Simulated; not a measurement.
**Polymorphs of Zr2NbTe4**

Method: DFT PBE, scalar-relativistic, plane waves, PAW. All cells share a 420 eV cutoff and Γ-centred k meshes spaced at most about 0.3 Å⁻¹ (about 0.25 or finer for metals, 2π included). Spin is collinear in cells that carry moments; the others ran without spin or lost their moments.

Energies over the elements count from the elements' standard structures at the same level, with no fitted energy shifts.

These are static total energies at zero pressure. The comparison covers the computed candidates alone. No dispersion correction is applied, so the spacing and binding between layers, chains or molecules are poorly described (P-3m1), and this can change margins and order among such cells. These runs have no spin–orbit coupling, which can matter for Te. The reference form of Te is held partly by dispersion forces, which this level lacks. The magnetic state reached may not be the lowest.

Invented guesses were relaxed alike, and ends that match in structure, energy and magnetic state were merged. ΔE counts from the first row. Coordination counts Te atoms around Nb and Zr (those within 1.25 times the shortest such distance or 1.15 times the sum of covalent radii, 1.27 where that leaves under three). The ends were matched against large subsets of the Crystallography Open Database and the Materials Project, so a missing match doesn't prove that a structure is unreported.

| # | reached from | type and space group | atoms | Å³/atom | coordination | ΔE (meV/atom) | gap on mesh (eV) | moments | in databases |
| --- | --- | --- | --- | --- | --- | --- | --- | --- | --- |
| 1 | a cell proposed by chemical analogy | P2_1/m (No. 11) | 14 | 29.0 | Zr 6, Nb 6 | 0 | 0.00 | none | no match |
| 2 | a cell proposed by chemical analogy | C2/m (No. 12) | 7 | 26.4 | Zr 6, Nb 6 | 79 | 0.00 | parallel, 0.5 μB | no match |
| 3 | a cell proposed by chemical analogy | P-3m1 (No. 164) | 7 | 26.2 | Zr 6, Nb 6 | 132 | 0.00 | none | no match |

The lowest: Space group P2_1/m (No. 11), monoclinic, a = 10.769 Å, b = 3.858 Å, c = 11.145 Å, β = 118.7°. Zr on its first site is surrounded by 6 Te at 2.89–3.00 Å; around Zr on its second site lie 6 Te at 2.90–3.03 Å; Nb has 6 Te at 2.80–3.02 Å and 2 Nb at 3.06 Å; Te on its first site is surrounded by 3 Zr at 2.89–2.90 Å and 1 Nb at 3.02 Å; Te on its second site has 3 Nb at 2.80–2.81 Å and 1 Zr at 3.03 Å; 2 more sites not described. Its energy over the elements is −0.78 eV/atom. Whether it is stable depends on the other phases of the system, which aren't compared here. An observed structure of this formula, if there is one, may be missing.

```cif
data_structure
_symmetry_space_group_name_H-M 'P 1'
_symmetry_Int_Tables_number 1
_cell_length_a 10.7689
_cell_length_b 3.8583
_cell_length_c 11.1780
_cell_angle_alpha 90.000
_cell_angle_beta 118.999
_cell_angle_gamma 90.000
_cell_volume 406.22
loop_
_atom_site_label
_atom_site_type_symbol
_atom_site_fract_x
_atom_site_fract_y
_atom_site_fract_z
_atom_site_occupancy
Zr1 Zr 0.49152 0.75000 0.36656 1
Zr2 Zr 0.50848 0.25000 0.63344 1
Zr3 Zr 0.36405 0.25000 0.87751 1
Zr4 Zr 0.63595 0.75000 0.12249 1
Nb1 Nb 0.10686 0.25000 0.49355 1
Nb2 Nb 0.89314 0.75000 0.50645 1
Te1 Te 0.71565 0.75000 0.64886 1
Te2 Te 0.28435 0.25000 0.35114 1
Te3 Te 0.04356 0.25000 0.70868 1
Te4 Te 0.95644 0.75000 0.29132 1
Te5 Te 0.65942 0.25000 0.94077 1
Te6 Te 0.34058 0.75000 0.05923 1
Te7 Te 0.67718 0.25000 0.33508 1
Te8 Te 0.32282 0.75000 0.66492 1
```

The second: Space group C2/m (No. 12), monoclinic, a = 15.113 Å, b = 3.810 Å, c = 7.233 Å, β = 117.3°. Zr has 6 Te at 2.87–3.09 Å and 1 Nb at 3.40 Å; Nb has 6 Te at 2.81–2.87 Å and 2 Zr at 3.40 Å; Te on its first site has 1 Nb at 2.81 Å and 3 Zr at 2.87–2.89 Å; Te on its second site has 2 Nb at 2.87 Å and 3 Zr at 2.99–3.09 Å. Counting Te atoms around Nb and Zr, the first and the second both have Zr 6, Nb 6. Cells relaxed within their symmetry can be saddle points. Some structure types and database cells were kept out of the candidates from the start, so a known form may be missing.
